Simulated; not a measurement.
Cs₂KVF₆, a strained cell with displaced atoms

```xyz
10
Lattice="-0.0635 4.7327 4.6544 4.6111 -0.1476 4.7385 4.3937 4.5994 0.0698" Properties=species:S:1:pos:R:3 pbc="T T T"
F     1.6915    4.8118    4.6595
F     4.5809    2.1207    4.8492
F     7.2646    4.4378    4.9476
F     4.4315    7.5053    4.8418
F     4.4335    4.7426    2.0559
F     4.5485    4.8368    7.2329
K     4.4455    4.6027    4.7765
V     8.9179    4.4160    4.8517
Cs    2.3481    2.4669    2.3871
Cs    6.9000    6.7510    7.1283
```

Method: r2SCAN, no spin polarisation; PAW, plane waves to 500 eV, 4×3×4 (shifted by 0.5, 0.5, 0.5 steps) mesh, fermi-dirac occupations (width 0.1 eV), atoms fixed.

Where is the largest force?

The largest is on V8: 6.60 eV/Å, components (5.45, 3.60, -0.95). It makes 146° with the line to a nearest neighbour, F3 at 1.66 Å, pointing away from it.

Is the cell too large or too small?

The pressure is 2.1 GPa (compression positive), so with the atoms held at these fractions the cell would first expand; the forces are large, so a full relaxation may end otherwise. The principal stresses -1.9, 0.6, 7.5 GPa differ, so its shape would change too.

What is the formation energy?

-2.90 eV an atom against the elements' usual phases (free molecules for gases, crystals otherwise, with no correction for O₂ or N₂), so it is bound against them; other compounds may still compete. Relaxing would lower it.

Metal or insulator?

Counting bands on this mesh leaves a gap of 0.16 eV, but it is narrow, so a finer mesh and a narrower smearing would have to settle it.

Origin: a strained cell with displaced atoms, so it need not be a known compound. Caveats: no spin polarisation, so a magnetic state may lie lower; the k mesh is coarse if the cell is a metal; atoms or cell far from equilibrium; the gap is not wide against the smearing.

Cost: the run behind this (10 atoms in its input) took 90 s of wall time on 2 threads (processor not recorded). The program was a development build.
